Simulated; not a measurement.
Computed with DFT PBE, scalar-relativistic, plane waves, PAW. Settings: cutoff 420 eV, Γ-centred meshes spaced at most about 0.3 Å⁻¹, and about 0.25 Å⁻¹ or finer for metals (2π included), Gaussian smearing. No spin polarisation in the final relaxations.

Temperature and zero-point effects are left out.

Two relaxed structures of Sc2GaS:

A. Space group P4/mmm (No. 123), tetragonal, a = 4.837 Å, c = 3.184 Å. Around Sc lie 4 Ga at 2.90 Å, 4 S at 2.90 Å, 2 Sc at 3.18 Å and 4 Sc at 3.42 Å; Ga is surrounded by 8 Sc at 2.90 Å, 2 Ga at 3.18 Å and 4 S at 3.42 Å; S is surrounded by 8 Sc at 2.90 Å, 2 S at 3.18 Å and 4 Ga at 3.42 Å.

B. Space group P4/mmm (No. 123), tetragonal, a = 3.781 Å, c = 6.400 Å. Sc on its first site is surrounded by 4 Ga at 2.67 Å and 2 Sc at 3.20 Å; Sc on its second site has 4 S at 2.67 Å and 2 Sc at 3.20 Å; around Ga lie 4 Sc at 2.67 Å; S has 4 Sc at 2.67 Å.

**Question.** Which would you expect to be lower, and how large is the difference?

**Answer.** A is lower, by 0.37 eV/atom. A has space group P4/mmm (No. 123), 18.6 Å³/atom and no gap on its mesh; B has space group P4/mmm (No. 123), 22.9 Å³/atom and no gap. Counting Ga or Sc atoms around S (for each partner element, those within 1.25 times its shortest distance or 1.15 times the sum of covalent radii, where it is the nearest in units of that sum or under 1.3), A has S 8 and B has S 4. The denser one is the lower, and pressure would at first widen the difference. Both come from invented guesses. A third cell relaxed alike, in P4/mmm, lies 166 meV/atom below the lower of the two.

In P4/mmm at 18.6 Å³/atom, P4/mmm at 22.9 Å³/atom an odd number of electrons in the primitive cell allows no gap without spin; a larger cell or a magnetic state could open one. Cells relaxed within their symmetry can be saddle points.

Timing: 3 of the runs behind this (PBE cell relaxation; inputs of 4 atoms) needed 1.8 to 3.5 min of wall time each, on one thread of Intel Xeon Platinum 8175M (Skylake/Cascade Lake). Launch command: `dft run input.yaml --threads 1 --pin off --max-ram 2560MiB --backend cpu --events-out ev --progress --plain --runs-dir out`. The hosts were shared, and the program was a development build.
